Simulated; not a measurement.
## TiMo: single point with PBE

TiMo:

```
Ti Mo
1.0
     3.16491    0.00000    0.00000
     0.00000    3.16491    0.00000
     0.00000    0.00000    3.16491
Ti Mo
1 1
Direct
  0.49684 0.50343 0.49475
  0.99128 0.99601 0.99597
```

The cell was built by a generator and needn't be a form met in nature.

The cell isn't the ideal one: atoms moved at random, drawn with an rms of 0.05 Å.

```json
{
  "Program": "unnamed code",
  "Task": "single point",
  "Functional": "PBE",
  "Potentials or basis": "built-in PAW",
  "Cutoff": "420 eV (not typed: the program's choice for these potentials)",
  "k mesh": "8 × 8 × 8",
  "Occupations": "fermi-dirac, width 0.05 eV",
  "Spin": "no spin polarisation"
}
```

| Item | Value |
| --- | --- |
| Pressure | -0.1 GPa |
| Largest force | 0.210 eV/Å |
| Band gap on the k mesh | none (metal or under the smearing width) |

Forces in eV/Å, atoms in the order of the input:
```
Ti  -0.125 -0.166  0.027
Mo   0.125  0.166 -0.027
```

Levels at points of the mesh, in eV from the Fermi level:
```
              k point  band 10  band 11  band 12  band 13  band 14  band 15  band 16  band 17
   (0.00, 0.00, 0.00)    -3.51    -3.51     0.36     0.36     0.36     2.92     2.92     4.61
  (0.00, 0.00, -0.50)    -2.19    -1.62    -0.10     0.28     0.33     1.48     1.52     1.93
  (0.00, -0.50, 0.00)    -2.19    -1.63    -0.06     0.28     0.30     1.50     1.51     1.90
 (0.00, -0.50, -0.50)    -3.36    -1.45    -1.45     1.96     1.96     2.80     3.04     3.19
  (-0.50, 0.00, 0.00)    -2.19    -1.63    -0.08     0.28     0.31     1.49     1.51     1.91
 (-0.50, 0.00, -0.50)    -3.36    -1.45    -1.45     1.96     1.97     2.80     3.04     3.19
 (-0.50, -0.50, 0.00)    -3.36    -1.45    -1.45     1.96     1.97     2.81     3.05     3.19
(-0.50, -0.50, -0.50)    -1.97    -1.97    -0.30    -0.30    -0.30     3.30     3.30     3.62
```

It took 6.3 s on 2 threads of AMD EPYC 7R43 64-Core Processor (Zen 3), on a shared host, peak memory 0.5 GiB.
